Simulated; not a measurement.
# TePd (F-43m): notebook

Runs on TePd. Level: PBE. Tasks: density of states, electric field gradients.

Program: an electronic-structure code. These are calculated values, not measurements. Logs are shortened: lines on timing, memory, paths and dates and some standing lists are left out, and cuts for length are marked.

## 1. The crystal as given

It takes space group F-43m (No. 216, cubic). Conventional cell: a = 6.621 Å, b = 6.621 Å, c = 6.621 Å, α = 90.00°, β = 90.00°, γ = 90.00°. Pd (site symmetry -43m) is surrounded by 4 Te at 2.87 Å. Te (site symmetry -43m) is surrounded by 4 Pd at 2.87 Å.

Measurements of this composition are mostly on another form, of space group No. 194.

## 2. Density of states, PBE

Contents of input.yaml:

```yaml
crystal:
  lattice:
    - [0.0, 3.31059896, 3.31059896]
    - [3.31059896, 0.0, 3.31059896]
    - [3.31059896, 3.31059896, 0.0]
  atoms:
    - { symbol: Pd, position: [0.0, 0.0, 0.0] }
    - { symbol: Te, position: [0.25, 0.25, 0.25] }
kpoints:
  mp_grid: { grid: [7, 7, 7] }
scf:
  occupations: { method: fermi_dirac, width: 0.05 }
hamiltonian:
  xc: pbe
  pseudopotentials: { kind: all_electron, datasets: crystal }
output:
  forces: true
  stress: true
  eigenvalues: true
  dos: { projected: false, de: 0.1, e_range: [-20, 6] }
```

Potentials or basis: all-electron PAW datasets made for the crystal.

On the command line:

```console
dft run input.yaml --threads 1 --pin off --max-ram 3072MiB --backend cpu --events-out ev --progress --plain --runs-dir out
```

Log:

```text
Warning: RAYON_NUM_THREADS=1 ignored (pool sized by the plan → 1); use --threads N
hamiltonian.pseudopotentials.datasets: crystal makes datasets for this crystal and solves the spheres of its atoms anew in each pass: cutoff 240.0 eV, the density's 960.0 eV; for an error of 0.50 meV an atom under PBE, 1.0 meV for the cell; an energy difference from a run of another recipe may be off by several times the error for the cell, under r2SCAN by more, where some 0.1 meV an atom stays at smaller errors; Pd in spheres of 1.376 Å, 10 of its electrons in bands, 8 on its site; Te in spheres of 1.376 Å, 6 of its electrons in bands, 10 on its site; only band paths and densities of states list, in semicore columns, the levels of the semicore shells that are solved separately: 4s of Pd, 4p of Pd, 4d of Te
Engine: dft, aarch64-unknown-linux-gnu
Pseudopotentials: kind: all_electron
Pseudopotential: Pd, paw, valence charge 18, recommended cutoff 240 eV (normal), crystal/all_electron/pbe/scalar/gaussian/Pd, Koelling and Harmon's equation, gaussian nucleus
Pseudopotential: Te, paw, valence charge 16, recommended cutoff 240 eV (normal), crystal/all_electron/pbe/scalar/gaussian/Te, Koelling and Harmon's equation, gaussian nucleus
Functional definition: PBE
  parameter kappa = 0.804
  parameter beta = 0.06672455060314922
  exchange = pbe_x(kappa = kappa, mu = beta*pi^2/3)
  correlation = pbe_c(beta = beta)
Crystal: 2 atoms, lattice volume = 72.569 Å³
Basis set: ecut = 240 eV, 609 PW (Γ), exchange–correlation on 48×48×48 points (8 copies of the dense FFT grid, shifted against one another)
Bands: 12, of which v1, the nominal top of the filled ones, is band 8 counted from 1 (7 counted from 0)
Symmetry: 24 space group operations
Space group: F-43m (ITA 216), of the structure as read, at distance tolerance 4.2e-5 Å
k-points: 20 of 343 (time reversal used)
Non-local potential: Pd, projectors of the file, l = 0: 1, l = 1: 1, l = 2: 2
Non-local potential: Te, projectors of the file, l = 0: 1, l = 1: 1
PAW form: soft (Blöchl's): semilocal exchange-correlation on the pseudo side does not see the compensation charge
PAW one-centre angular grid: Pd, 590 points (default); XC on its mesh's 1877 points in the sphere
PAW one-centre angular grid: Te, 110 points (default); XC on its mesh's 1857 points in the sphere
Initial density: superposition of atomic densities (neutral atoms: chi_scale 0, normalization atom)
Initial wavefunctions: pseudopotential atomic-orbital guess
Functional: x = pbe(κ = 0.804, μ = 0.2195149727645171), c = pbe(β = 0.06672455060314922)
iter 1 solved again at ethr=2.36e-3 eV; its pass at ethr=1.00e-1 eV (dr2=3.77e-1 eV) is discarded
SCF iter   1: F=—  HF=-322190.763592 eV  |F-HF|=—  |Δ(HF+E_count)|=         —  Δρ=2.09e-2  dr2=2.75e-1  ethr=2.36e-3  ⟨swp⟩=4.5  Hψ=1565  notcnv=0
preconditioner: auto → Kerker (q_TF=auto, 2.121 Å⁻¹)  [metal: Δε(μ)=0.050 eV  Ē_g=7.227 eV  σ=0.050 eV  W_gap=0.24  n_scr=14 (ndim 8)  ℏωp=17.4 eV  f_vac=0.009  D(μ)=3.00/eV (n_scr^D=26)]
SCF iter   2: F=—  HF=-322190.720459 eV  |F-HF|=—  |Δ(HF+E_count)|=   4.31e-2  Δρ=9.17e-3  dr2=6.41e-2  ethr=1.72e-3  ⟨swp⟩=2.1  Hψ=483  notcnv=0
SCF iter   3: F=—  HF=-322190.714949 eV  |F-HF|=—  |Δ(HF+E_count)|=   5.51e-3  Δρ=5.55e-3  dr2=2.18e-2  ethr=4.01e-4  ⟨swp⟩=2.8  Hψ=637  notcnv=0  defer=5
SCF iter   4: F=—  HF=-322190.711533 eV  |F-HF|=—  |Δ(HF+E_count)|=   3.42e-3  Δρ=1.73e-3  dr2=3.91e-3  ethr=1.36e-4  ⟨swp⟩=3.0  Hψ=496  notcnv=0  defer=1
iter 5 solved again at ethr=1.64e-6 eV; its pass at ethr=2.44e-5 eV (dr2=2.62e-4 eV) is discarded
SCF iter   5: F=—  HF=-322190.712851 eV  |F-HF|=—  |Δ(HF+E_count)|=   1.32e-3  Δρ=4.62e-4  dr2=2.48e-4  ethr=1.64e-6  ⟨swp⟩=2.4  Hψ=976  notcnv=0  defer=1
SCF iter   6: F=—  HF=-322190.712994 eV  |F-HF|=—  |Δ(HF+E_count)|=   1.43e-4  Δρ=5.41e-4  dr2=2.74e-4  ethr=1.55e-6  ⟨swp⟩=2.5  Hψ=425  notcnv=0  defer=1
SCF iter   7: F=—  HF=-322190.713060 eV  |F-HF|=—  |Δ(HF+E_count)|=   6.55e-5  Δρ=1.21e-4  dr2=1.83e-5  ethr=1.55e-6  ⟨swp⟩=2.9  Hψ=442  notcnv=0  defer=1
SCF iter   8: F=—  HF=-322190.713075 eV  |F-HF|=—  |Δ(HF+E_count)|=   1.56e-5  Δρ=1.33e-4  dr2=1.97e-5  ethr=1.14e-7  ⟨swp⟩=3.0  Hψ=455  notcnv=0  defer=1
SCF iter   9: F=—  HF=-322190.713075 eV  |F-HF|=—  |Δ(HF+E_count)|=   3.25e-7  Δρ=1.19e-5  dr2=1.74e-7  ethr=1.14e-7  ⟨swp⟩=3.0  Hψ=441  notcnv=0  defer=1
SCF iter  10: F=—  HF=-322190.713076 eV  |F-HF|=—  |Δ(HF+E_count)|=   1.87e-7  Δρ=9.31e-6  dr2=9.76e-8  ethr=1.09e-9  ⟨swp⟩=3.7  Hψ=572  notcnv=0  defer=1
SCF iter  11: F=-322190.713076 eV  HF=-322190.713076 eV  |F-HF|=1.75e-9  |Δ(HF+E_count)|=   9.43e-9  Δρ=1.13e-6  dr2=2.16e-9  ethr=6.10e-10  ⟨swp⟩=2.0  Hψ=412  notcnv=0  defer=1
SCF 1 converged in 11 iterations: F = -322190.713078 eV  dr2 = 2.16e-9
  Residual-converged pass: ⟨swp⟩=3.6  Hψ=569  notcnv=0  max |occ|·‖R‖ = 5.0e-6 eV (tolerance 5.3e-6 eV)  dr2=1.76e-9  dr2_onsite=2.33e-10  max |Δocc| = 4.4e-10
SCF converged after 11 iterations
Free energy (F): -322190.713078 eV
Harris-Foulkes:  -322190.713078 eV  (|F-HF|=1.75e-9)
Internal energy: -322190.689562 eV  (E = F + TS)
E sigma→0 (E₀):  -322190.701320 eV
Entropy (-TS):   -0.023516 eV (-11.758 meV/atom)
Past the cutoff: the bands carry plane waves up to 1.75 times it, of which those up to 1.5 times it add -0.000297 eV an atom, each by itself; the spheres take 0.000368 eV an atom off the energy for waves past 1.75 times it
By the cutoff:   a pressure is off by up to 0.006 GPa (1.2 times the spheres' own share and the shells' term, over an atom's volume, and 0.004 GPa: a bound that held against runs at twice the plane waves)
Past the cutoffs: a stress includes 0.0015 GPa for waves and charges beyond them, in addition to the slope of what the spheres take
In the spheres:  the bands' charges fall short by 6.1e-7 e at most (sound up to 1e-3), those of shells solved beside the bands by 3.5e-7 e (sound up to 5e-4)
Fermi energy:    7.382168 eV
--- Per-component energies (eV) ---
  E_band       = 68.937927
  E_kinetic    = 199.515578
  E_local      = -4354.092363  (includes V_loc(G=0)·N_el)
  E_nonlocal   = 255.113624
  E_hartree    = 2077.636397
  E_xc         = -148.944348
  E_vxc        = -164.103674  (∫ρ·V_xc dr)
  E_paw        = -326372.531308  (= ΣΔE_a)
  E_vpaw       = -9569.273051  (= ΣTr[D̂ρ^β])
  E_ewald      = -3393.890334
  E_smearing   = -0.023516  (= −TS)
  E_closure    = 9546.503192  (closes the sum)
  Σ components = -322190.713078   (vs F -322190.713078, Δ=0.00e0)
  The terms above E_closure are by the made datasets' own strengths, without shells solved beside the bands.
--- Forces (eV/Å), atoms counted from 1 ---
  atom   1  Pd    -0.00000000    -0.00000000    -0.00000000
  atom   2  Te    -0.00000000     0.00000000    -0.00000000
  max |Σ_I F_I| component: 1.12e-16 eV/Å
--- Stress (GPa, compression-positive) ---
       -9.020855      -0.000000       0.000000
       -0.000000      -9.020855      -0.000000
        0.000000      -0.000000      -9.020855
  P = ⅓ Tr σ = -9.0209 GPa (-90.209 kbar)
  It holds what live shells' own plane waves past their cutoff add
--- Band table (eV; the first three rows and the last of 20) ---
  k-point 0: bands = ["-3.5126", "4.3280", "4.3280", "4.3280", "5.6059", "5.6059", "8.7162", "8.7162", "8.7162", "9.3845"]
  k-point 1: bands = ["-3.4468", "4.2570", "4.3643", "4.3643", "5.5989", "5.5989", "7.7535", "8.5486", "8.5486", "10.1800"]
  k-point 2: bands = ["-3.2917", "4.1326", "4.4418", "4.4418", "5.6025", "5.6025", "6.6061", "8.1956", "8.1956", "10.6383"]
  k-point 19: bands = ["-3.0234", "4.2174", "4.4512", "4.8174", "5.5052", "5.6949", "5.9581", "6.3744", "7.0511", "12.3600"]
```

Wall time 7.8 s (1 thread of Arm Neoverse V1, shared host); peak memory 0.46 GiB.

What came out:

| Quantity | Value |
| --- | --- |
| Free energy | -322190.7131 eV |
| Pressure | -9.0 GPa |
| Band gap on the k mesh | none (metal or under the smearing width) |

States per cell in windows of 0.5 eV (zero at the Fermi level; states under -8 eV left out):
| from (eV) | total |
| --- | --- |
| -8.0 | 0.00 |
| -7.5 | 0.00 |
| -7.0 | 0.00 |
| -6.5 | 0.00 |
| -6.0 | 0.00 |
| -5.5 | 0.00 |
| -5.0 | 0.00 |
| -4.5 | 0.00 |
| -4.0 | 0.00 |
| -3.5 | 2.00 |
| -3.0 | 4.00 |
| -2.5 | 0.00 |
| -2.0 | 4.02 |
| -1.5 | 1.41 |
| -1.0 | 1.02 |
| -0.5 | 1.41 |
| 0.0 | 1.35 |
| 0.5 | 0.67 |
| 1.0 | 0.13 |
| 1.5 | 0.00 |
| 2.0 | 0.00 |
| 2.5 | 0.03 |
| 3.0 | 0.12 |
| 3.5 | 0.39 |
| 4.0 | 0.82 |
| 4.5 | 0.88 |
| 5.0 | 0.51 |
| 5.5 | 1.00 |

Caveat: the program warned that the printed levels may be off, so bands, gaps and densities of states are rough; the density of states is complete only up to the lowest level of the last band computed. The run has no spin-orbit coupling, so splittings on Te are missing.

## 3. Electric field gradients, PBE

input.yaml, as its differences from that of step 2:

```diff
@@ -19,2 +19,2 @@
   eigenvalues: true
-  dos: { projected: false, de: 0.1, e_range: [-20, 6] }
+  efg: {}
```

Potentials or basis: all-electron PAW datasets made for the crystal.

On the command line:

```console
dft run input.yaml --threads 1 --pin off --max-ram 3072MiB --backend cpu --events-out ev --progress --plain --runs-dir out
```

Log:

```text
Warning: RAYON_NUM_THREADS=1 ignored (pool sized by the plan → 1); use --threads N
hamiltonian.pseudopotentials.datasets: crystal makes datasets for this crystal and solves the spheres of its atoms anew in each pass: cutoff 240.0 eV, the density's 960.0 eV; for an error of 0.50 meV an atom under PBE, 1.0 meV for the cell; an energy difference from a run of another recipe may be off by several times the error for the cell, under r2SCAN by more, where some 0.1 meV an atom stays at smaller errors; Pd in spheres of 1.376 Å, 10 of its electrons in bands, 8 on its site; Te in spheres of 1.376 Å, 6 of its electrons in bands, 10 on its site; only band paths and densities of states list, in semicore columns, the levels of the semicore shells that are solved separately: 4s of Pd, 4p of Pd, 4d of Te
Pd, Te: output.efg is read without spin–orbit coupling, which moves field gradients at and beside such atoms by some per cent and up to a factor of two; PAW files take it under magnetization.noncollinear and magnetization.spin_orbit
[... 9 set-up lines as earlier in the session ...]
Crystal: 2 atoms, lattice volume = 72.569 Å³
Basis set: ecut = 240 eV, 609 PW (Γ), exchange–correlation on 48×48×48 points (8 copies of the dense FFT grid, shifted against one another)
Bands: 12, of which v1, the nominal top of the filled ones, is band 8 counted from 1 (7 counted from 0)
[... 2 set-up lines as earlier in the session ...]
k-points: 20 of 343 (time reversal used)
[... 8 set-up lines as earlier in the session ...]
iter 1 solved again at ethr=2.36e-3 eV; its pass at ethr=1.00e-1 eV (dr2=3.77e-1 eV) is discarded
SCF iter   1: F=—  HF=-322190.763592 eV  |F-HF|=—  |Δ(HF+E_count)|=         —  Δρ=2.09e-2  dr2=2.75e-1  ethr=2.36e-3  ⟨swp⟩=4.5  Hψ=1565  notcnv=0
preconditioner: auto → Kerker (q_TF=auto, 2.121 Å⁻¹)  [metal: Δε(μ)=0.050 eV  Ē_g=7.227 eV  σ=0.050 eV  W_gap=0.24  n_scr=14 (ndim 8)  ℏωp=17.4 eV  f_vac=0.009  D(μ)=3.00/eV (n_scr^D=26)]
SCF iter   2: F=—  HF=-322190.720459 eV  |F-HF|=—  |Δ(HF+E_count)|=   4.31e-2  Δρ=9.17e-3  dr2=6.41e-2  ethr=1.72e-3  ⟨swp⟩=2.1  Hψ=483  notcnv=0
SCF iter   3: F=—  HF=-322190.714949 eV  |F-HF|=—  |Δ(HF+E_count)|=   5.51e-3  Δρ=5.55e-3  dr2=2.18e-2  ethr=4.01e-4  ⟨swp⟩=2.8  Hψ=637  notcnv=0  defer=5
SCF iter   4: F=—  HF=-322190.711533 eV  |F-HF|=—  |Δ(HF+E_count)|=   3.42e-3  Δρ=1.73e-3  dr2=3.91e-3  ethr=1.36e-4  ⟨swp⟩=3.0  Hψ=496  notcnv=0  defer=1
iter 5 solved again at ethr=1.64e-6 eV; its pass at ethr=2.44e-5 eV (dr2=2.62e-4 eV) is discarded
SCF iter   5: F=—  HF=-322190.712851 eV  |F-HF|=—  |Δ(HF+E_count)|=   1.32e-3  Δρ=4.62e-4  dr2=2.48e-4  ethr=1.64e-6  ⟨swp⟩=2.4  Hψ=976  notcnv=0  defer=1
SCF iter   6: F=—  HF=-322190.712994 eV  |F-HF|=—  |Δ(HF+E_count)|=   1.43e-4  Δρ=5.41e-4  dr2=2.74e-4  ethr=1.55e-6  ⟨swp⟩=2.5  Hψ=425  notcnv=0  defer=1
SCF iter   7: F=—  HF=-322190.713060 eV  |F-HF|=—  |Δ(HF+E_count)|=   6.55e-5  Δρ=1.21e-4  dr2=1.83e-5  ethr=1.55e-6  ⟨swp⟩=2.9  Hψ=442  notcnv=0  defer=1
SCF iter   8: F=—  HF=-322190.713075 eV  |F-HF|=—  |Δ(HF+E_count)|=   1.56e-5  Δρ=1.33e-4  dr2=1.97e-5  ethr=1.14e-7  ⟨swp⟩=3.0  Hψ=455  notcnv=0  defer=1
SCF iter   9: F=—  HF=-322190.713075 eV  |F-HF|=—  |Δ(HF+E_count)|=   3.25e-7  Δρ=1.19e-5  dr2=1.74e-7  ethr=1.14e-7  ⟨swp⟩=3.0  Hψ=441  notcnv=0  defer=1
SCF iter  10: F=—  HF=-322190.713076 eV  |F-HF|=—  |Δ(HF+E_count)|=   1.87e-7  Δρ=9.31e-6  dr2=9.76e-8  ethr=1.09e-9  ⟨swp⟩=3.7  Hψ=572  notcnv=0  defer=1
SCF iter  11: F=-322190.713076 eV  HF=-322190.713076 eV  |F-HF|=1.75e-9  |Δ(HF+E_count)|=   9.43e-9  Δρ=1.13e-6  dr2=2.16e-9  ethr=6.10e-10  ⟨swp⟩=2.0  Hψ=412  notcnv=0  defer=1
SCF 1 converged in 11 iterations: F = -322190.713078 eV  dr2 = 2.16e-9
  Residual-converged pass: ⟨swp⟩=3.6  Hψ=569  notcnv=0  max |occ|·‖R‖ = 5.0e-6 eV (tolerance 5.3e-6 eV)  dr2=1.76e-9  dr2_onsite=2.33e-10  max |Δocc| = 4.4e-10
SCF converged after 11 iterations
Free energy (F): -322190.713078 eV
Harris-Foulkes:  -322190.713078 eV  (|F-HF|=1.75e-9)
Internal energy: -322190.689562 eV  (E = F + TS)
E sigma→0 (E₀):  -322190.701320 eV
Entropy (-TS):   -0.023516 eV (-11.758 meV/atom)
Past the cutoff: the bands carry plane waves up to 1.75 times it, of which those up to 1.5 times it add -0.000297 eV an atom, each by itself; the spheres take 0.000368 eV an atom off the energy for waves past 1.75 times it
By the cutoff:   a pressure is off by up to 0.006 GPa (1.2 times the spheres' own share and the shells' term, over an atom's volume, and 0.004 GPa: a bound that held against runs at twice the plane waves)
Past the cutoffs: a stress includes 0.0015 GPa for waves and charges beyond them, in addition to the slope of what the spheres take
In the spheres:  the bands' charges fall short by 6.1e-7 e at most (sound up to 1e-3), those of shells solved beside the bands by 3.5e-7 e (sound up to 5e-4)
Fermi energy:    7.382168 eV
--- Per-component energies (eV) ---
  E_band       = 68.937927
  E_kinetic    = 199.515578
  E_local      = -4354.092363  (includes V_loc(G=0)·N_el)
  E_nonlocal   = 255.113624
  E_hartree    = 2077.636397
  E_xc         = -148.944348
  E_vxc        = -164.103674  (∫ρ·V_xc dr)
  E_paw        = -326372.531308  (= ΣΔE_a)
  E_vpaw       = -9569.273051  (= ΣTr[D̂ρ^β])
  E_ewald      = -3393.890334
  E_smearing   = -0.023516  (= −TS)
  E_closure    = 9546.503192  (closes the sum)
  Σ components = -322190.713078   (vs F -322190.713078, Δ=0.00e0)
  The terms above E_closure are by the made datasets' own strengths, without shells solved beside the bands.
--- Forces (eV/Å), atoms counted from 1 ---
  atom   1  Pd    -0.00000000    -0.00000000    -0.00000000
  atom   2  Te    -0.00000000     0.00000000    -0.00000000
  max |Σ_I F_I| component: 1.12e-16 eV/Å
--- Stress (GPa, compression-positive) ---
       -9.020855      -0.000000       0.000000
       -0.000000      -9.020855      -0.000000
        0.000000      -0.000000      -9.020855
  P = ⅓ Tr σ = -9.0209 GPa (-90.209 kbar)
  It holds what live shells' own plane waves past their cutoff add
--- PAW observables at the nuclei: V_zz in 10²¹ V/m², potentials from the cell's mean, atoms counted from 1 ---
  atom   1  Pd V_zz =    -0.000000   η = 0.0000   by run symmetry: forbidden
            electrostatic potential = -7241.976699 V   contact ρ = 865638.155759 e/Å³
  atom   2  Te V_zz =    +0.000000   η = 0.0000   by run symmetry: forbidden
            electrostatic potential = -8644.152570 V   contact ρ = 1468590.125103 e/Å³
--- Band table (eV; the first three rows and the last of 20) ---
  k-point 0: bands = ["-3.5126", "4.3280", "4.3280", "4.3280", "5.6059", "5.6059", "8.7162", "8.7162", "8.7162", "9.3845"]
  k-point 1: bands = ["-3.4468", "4.2570", "4.3643", "4.3643", "5.5989", "5.5989", "7.7535", "8.5486", "8.5486", "10.1800"]
  k-point 2: bands = ["-3.2917", "4.1326", "4.4418", "4.4418", "5.6025", "5.6025", "6.6061", "8.1956", "8.1956", "10.6383"]
  k-point 19: bands = ["-3.0234", "4.2174", "4.4512", "4.8174", "5.5052", "5.6949", "5.9581", "6.3744", "7.0511", "12.3600"]
```

It took 7.4 s on 1 thread of Arm Neoverse V1, shared host; peak memory 0.47 GiB.

Results:

* Free energy: -322190.7131 eV
* Pressure: -9.0 GPa
* Band gap on the k mesh: none (metal or under the smearing width)

Levels at points of the mesh, in eV from the Fermi level:
```tsv
k point	band 6	band 7	band 8	band 9	band 10
(0.00, 0.00, 0.00)	-1.78	1.33	1.33	1.33	2.00
```
